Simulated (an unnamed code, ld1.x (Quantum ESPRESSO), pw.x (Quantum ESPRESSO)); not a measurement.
**Hf: does the ultrasoft potential hold in the solid?**

ld1.x (Quantum ESPRESSO) 7.5 input, shortened:

```
&input
   title='Hf', zed=72., rel=1, dft='PBE', iswitch=3,
   config='[Xe] 4f14 5d2 6s2 6p0'
 /
 &inputp
   pseudotype=3, tm=.true., lloc=-1, rcloc=2.80,
   nlcc=.true., new_core_ps=.true., rcore=1.35,
   which_augfun='PSQ', rmatch_augfun_nc=.true.
 /
6
5S  1  0   2.00   0.00  1.45  1.75  0.0
6S  2  0   2.00   0.00  1.45  1.75  0.0
5P  2  1   6.00   0.00  1.95  2.70  0.0
6P  3  1   0.00   0.00  1.95  2.70  0.0
5D  3  2   2.00   0.00  2.40  2.95  0.0
5D  3  2   0.00   1.00  2.40  2.95  0.0
 &test
   configts(1)='5s2 5p6 5d2 6s2 6p0'
 /
```

Crystal test: diamond Hf in pw.x 7.5, no spin, 8³ k-points, Fermi–Dirac smearing 0.01 Ry, cutoffs 45/360 Ry. The reference is all-electron LAPW (unnamed code) with the same functional, mesh and smearing; V0 and B0 come from Birch–Murnaghan fits to the pressures at five volumes. Errors are pseudo minus all-electron; Δ is the rms difference of the E(V) curves that follow from these fits, minima aligned, over ±6 % about the mean V0. Mesh and smearing are coarse, so the numbers serve the comparison and aren't converged zero-temperature values; the lattice is a test structure that the element need not adopt.

| V (Å³/atom) | P all-electron (GPa) | P pseudo (GPa) |
| --- | --- | --- |
| 33.483 | 1.58 | 4.99 |
| 34.364 | 0.76 | 4.00 |
| 35.245 | 0.00 | 3.12 |
| 36.126 | -0.71 | 2.33 |
| 37.007 | -1.37 | 1.61 |

All-electron: a0 = 6.558 Å (V0 = 35.25 Å³/atom), B0 = 29.4 GPa.

Pseudopotential: mean pressure error (GPa): +3.15. The pressure does not cross zero within the volumes sampled, so no fit is given. The largest radius (2.95 bohr) exceeds half the bond length (2.68 bohr), so the spheres overlap, which is one possible source of error among others. This is a poor potential for the solid. Atomic configuration tests: test run stopped at test 3 of 7 (negative rho).

Question: At the middle volume, how do free energy and pressure move when the wave cutoff is lowered (ecutrho held at 360 Ry)?

Answer:

```tsv
cutoff (Ry)	shift of F (meV/atom)	shift of P (GPa)
20	+130.1	-2.27
27	+24.5	-0.47
36	+1.9	-0.07
```

The run at the middle volume (29 k-points, 11 iterations) took about 36 s on one core of a shared host (Neoverse-V2, 96 threads, 371 GiB, load 51).
